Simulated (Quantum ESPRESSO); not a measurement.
TiSe in Quantum ESPRESSO: the effect of functional

The system is TiSe.

```
Ti Se
1.0
     4.38403    0.00000    0.00000
    -2.19202    3.79668    0.00000
     0.00000    0.00000    7.18003
Ti Se
2 2
Direct
  0.66667 0.33333 0.00000
  0.33333 0.66667 0.50000
  0.66667 0.33333 0.62520
  0.33333 0.66667 0.12520
```

The cell comes from a database or a generator and needn't be the stable form of this composition.

Alike in all runs:

```yaml
Program: Quantum ESPRESSO 7.5
Task: single point
Potentials_or_basis: SPMS 1.0 PBE
Cutoff: 952 eV
Density_cutoff: 3810 eV
k_mesh: 5 × 5 × 3
Occupations: gaussian, width 0.05 eV
Spin: collinear spin, antiferromagnetic start
Starting_moments: "[2.0, -2.0, 0.0, 0.0] μB"
Hubbard_terms: Ti d U = 6 eV
```

```csv
functional,gap on the mesh (eV),pressure (GPa)
LDA,2.27,-1.7
PBEsol,?,?
revPBE,2.82,3.9
RPBE,2.87,4.4
PW91,2.66,2.3
```

Task: What does the run with functional PBEsol give?

Result: gap on the mesh 2.45 eV; pressure 0.4 GPa.

Caveats: the potentials were made for another functional, which shifts forces and pressure; an odd mesh through Γ misses points on the zone boundary, where band edges often lie.

Runs at the PBE level aren't shown here.

Wall times with 4 atoms in the input: RPBE+U single point, 3 min; PW91+U single point, 3.1 min; PBEsol+U single point, 3.1 min; revPBE+U single point, 3.2 min; LDA+U single point, 3.3 min. They ran on 2 MPI ranks of Arm Neoverse N1. Each time covers all that its run computed. The hosts were shared with other jobs, which can slow a run.
